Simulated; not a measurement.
**BaSrO2: the band gap up the ladder of functionals**

The task here is to estimate one member of a computed series from the others.

The runs shown are made with an electronic-structure code. PAW datasets, plane waves. All values are calculated for a non-magnetic cell, which may be hypothetical.

**The cell**

The cell was relaxed beforehand with r2SCAN.

Space group P4/mmm (No. 123), tetragonal; a = 3.800 Å, c = 5.368 Å in the conventional setting, 19.38 Å³ an atom. Around Sr lie 6 O at 2.68–2.69 Å; around O lie 2 Sr at 2.68 Å and 4 Ba at 2.69 Å; around Ba lie 6 O at 2.68–2.69 Å; around O lie 2 Ba at 2.68 Å and 4 Sr at 2.69 Å.

As a file:

```cif
data_structure
_symmetry_space_group_name_H-M 'P4/mmm'
_symmetry_Int_Tables_number 123
_cell_length_a 3.7996
_cell_length_b 3.7996
_cell_length_c 5.3685
_cell_angle_alpha 90.000
_cell_angle_beta 90.000
_cell_angle_gamma 90.000
_cell_volume 77.50
loop_
_atom_site_label
_atom_site_type_symbol
_atom_site_symmetry_multiplicity
_atom_site_Wyckoff_symbol
_atom_site_fract_x
_atom_site_fract_y
_atom_site_fract_z
_atom_site_occupancy
Sr1 Sr 1 a 0.00000 0.00000 0.00000 1
O1 O 1 b 0.00000 0.00000 0.50000 1
Ba1 Ba 1 d 0.50000 0.50000 0.50000 1
O2 O 1 c 0.50000 0.50000 0.00000 1
```

Set-up of the first run:

The input, input.yaml:

```yaml
crystal:
  lattice:
    - [3.7995703307, 0.0, 0.0]
    - [0.0, 3.7995703307, 0.0]
    - [0.0, 0.0, 5.3684697717]
  atoms:
    - { symbol: Sr, position: [0.0, 0.0, 0.0] }
    - { symbol: O, position: [0.0, 0.0, 0.5] }
    - { symbol: Ba, position: [0.5, 0.5, 0.5] }
    - { symbol: O, position: [0.5, 0.5, 0.0] }
kpoints:
  mp_grid: { grid: [6, 6, 6] }
  band_path:
    path:
      - [[0.0, 0.0, 0.0], [-1.029967184984e-51, 0.5, 0.0], [0.5, 0.5, 0.0], [0.0, 0.0, 0.0], [0.0, 0.0, 0.5], [-1.029967184984e-51, 0.5, 0.5], [0.5, 0.5, 0.5], [0.0, 0.0, 0.5]]
      - [[-1.029967184984e-51, 0.5, 0.0], [-1.029967184984e-51, 0.5, 0.5]]
      - [[0.5, 0.5, 0.0], [0.5, 0.5, 0.5]]
    npoints: 10
hamiltonian:
  xc: pbe
scf:
  occupations: { method: fermi_dirac, width: 0.02 }
  n_extra_bands: 5
output:
  forces: true
  stress: true
  eigenvalues: true
  write_density: true
  write_potential: true
  elf: true
  volumetric_format: npy
```

Started as:

```console
> dft run input.yaml --threads 2 --pin off --max-ram 2211MiB --backend cpu --events-out ev --progress --plain --runs-dir out
```

Steps of the session up to this table: Band structure with PBE; Single point with r2SCAN; Single point with HSE06; PBE+SOC; One-shot GW from PBE; PBE0.

One of the session's tables, all rows but one given; the rest of the session is left out.

| level | gap (eV) |
| --- | --- |
| PBE | 2.24 |
| r2SCAN | 2.62 |
| HSE06 | ? |
| PBE+SOC | 2.13 |
| G0W0@PBE (231 empty bands) | 3.45 |
| PBE0 | 4.32 |

Estimate the missing values for HSE06.

As computed: gap (eV): 3.59. In the column «gap (eV)» it lies between G0W0@PBE (231 empty bands) (3.45) and PBE0 (4.32).

Meshes: PBE 6×6×6, r2SCAN 6×6×6, HSE06 4×4×4, PBE+SOC 6×6×6, PBE0 4×4×4

PBE+SOC gives the least gap, 2.13 eV, and PBE0 the largest, 4.32 eV. Against G0W0@PBE, PBE is short by 1.21 eV, at 65 % of it, and r2SCAN 76 %. PBE0 lies 0.73 eV above HSE06, which differs from it by screening the long-range exchange. No extrapolation in bands, cutoff or mesh was made for G0W0.

Caveats from the session: Warnings in the runs' records: stress scf threshold loose, stress exchange threshold loose.

Timing: 6 timed runs behind this (inputs of 4 atoms) took 4.4 s to 1.7 min of wall time each (median 34 s), on 2 threads of Arm Neoverse V2. Among them: PBE band structure, 4.4 s; r2SCAN single point, 6.6 s; HSE06 single point, 50 s; PBE0 single point, 50 s. The times give a sense of scale, and aren't a controlled comparison. The hosts were shared with other jobs. The program was a development build.
